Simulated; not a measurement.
Below is a relaxed structure of SiN. The cell was found from a proposed guess, not taken from experiment.

Method: DFT PBE, scalar-relativistic, plane waves, PAW. Cutoff 420 eV, Γ-centred mesh, Gaussian smearing, no spin polarisation.

```xyz
8
Lattice="4.8302 0.0000 0.0000 0.0000 7.2742 0.0000 0.0000 0.0000 2.9035" Properties=species:S:1:pos:R:3 pbc="T T T"
Si    4.6505    6.1026    0.0000
Si    2.2354    4.8087    1.4518
Si    0.1796    1.1716    0.0000
Si    2.5947    2.4655    1.4518
N     1.3708    5.2690    0.0000
N     3.7858    5.6424    1.4518
N     3.4594    2.0053    0.0000
N     1.0443    1.6318    1.4518
```

Formation energies are uncorrected and refer to the elements' standard structures at the same level (N₂ as a molecule).

Problem. Find its symmetry and describe it.

Solution. Pnnm (No. 58). Conventional cell: a = 4.830 Å, b = 7.274 Å, c = 2.904 Å. Si has 3 N at 1.75–1.76 Å and 1 Si at 2.37 Å; around N lie 3 Si at 1.75–1.76 Å.

Problem. How far does it lie from the elements in energy?

Solution. −0.813 eV/atom. Whether it is stable depends on the other phases of the system, which aren't compared here.

Problem. Is it a metal?

Solution. No, the gap on the 6×4×10 mesh is 1.61 eV.

The last run used a 6×4×10 mesh (in the run's order of axes) for its 8-atom cell and Gaussian smearing of 0.02 eV. Kohn–Sham gaps at this level usually fall short of measured ones. A later test with randomly moved atoms came back to the same energy, though modes that don't fit the test's cell weren't probed.

Cost: 3 of the runs behind this (inputs of 8 atoms; 1 unconverged or failed) lasted 66 s to 3.3 min of wall time each, on one thread of AMD EPYC (Zen 3). Launch command: `dft run input.yaml --threads 1 --pin off --max-ram 2560MiB --backend cpu --events-out ev --progress --plain --runs-dir out`. The hosts were shared, so the times are rough. The program was a development build.
